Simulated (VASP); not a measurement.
Input of a VASP 6.6.1 run:

File POSCAR:

```
YPd3
1.0
    4.0555801500      0.0000000000      0.0000000000
    0.0000000000      4.0555801500      0.0000000000
    0.0000000000      0.0000000000      4.0555801500
Y Pd
1 3
Direct
    0.0000000000      0.0000000000      0.0000000000
    0.0000000000      0.5000000000      0.5000000000
    0.5000000000      0.0000000000      0.5000000000
    0.5000000000      0.5000000000      0.0000000000
```

Contents of INCAR.step1:

```
ALGO = Normal
EDIFF = 1E-4
ENCUT = 520
GGA = PE
ISMEAR = 0
LASPH = T
LCHARG = F
LREAL = F
LWAVE = T
NBANDS = 28
NELM = 100
PREC = Accurate
SIGMA = 0.0358
```

INCAR.step2

```
ALGO = Normal
EDIFF = 1E-6
ENCUT = 520
ISIF = 2
ISMEAR = 0
ISTART = 1
LASPH = T
LCHARG = F
LMIXTAU = T
LREAL = F
LWAVE = F
METAGGA = R2SCAN
NBANDS = 28
NELM = 100
PREC = Accurate
SIGMA = 0.0358
```

Contents of KPOINTS:

```
k-points
0
Gamma
  5 5 5
```

Potentials or basis: VASP PAW PBE potentials, release 64 (Y_sv, Pd).

Command:

```sh
$ cat potpaw_PBE.64/Y_sv/POTCAR potpaw_PBE.64/Pd/POTCAR > POTCAR
$ cp INCAR.step1 INCAR
$ mpirun -np 1 vasp_std > vasp.out
$ cp INCAR.step2 INCAR
$ mpirun -np 1 vasp_std > vasp.out
```

(1) What does it give for the band gap on the k mesh?

(2) Estimate the pressure.

## Answers

(1) none (metal or under the smearing width).

(2) 4.7 GPa.

Caveat: the PAW data sets were made with another functional, which shifts forces and pressure a little.

Timing: the r2SCAN single point behind this (4 atoms in its input) took 2 min of wall time on one MPI rank of Intel Xeon Platinum 8259CL (Skylake/Cascade Lake). The host was shared, so the time is rough.
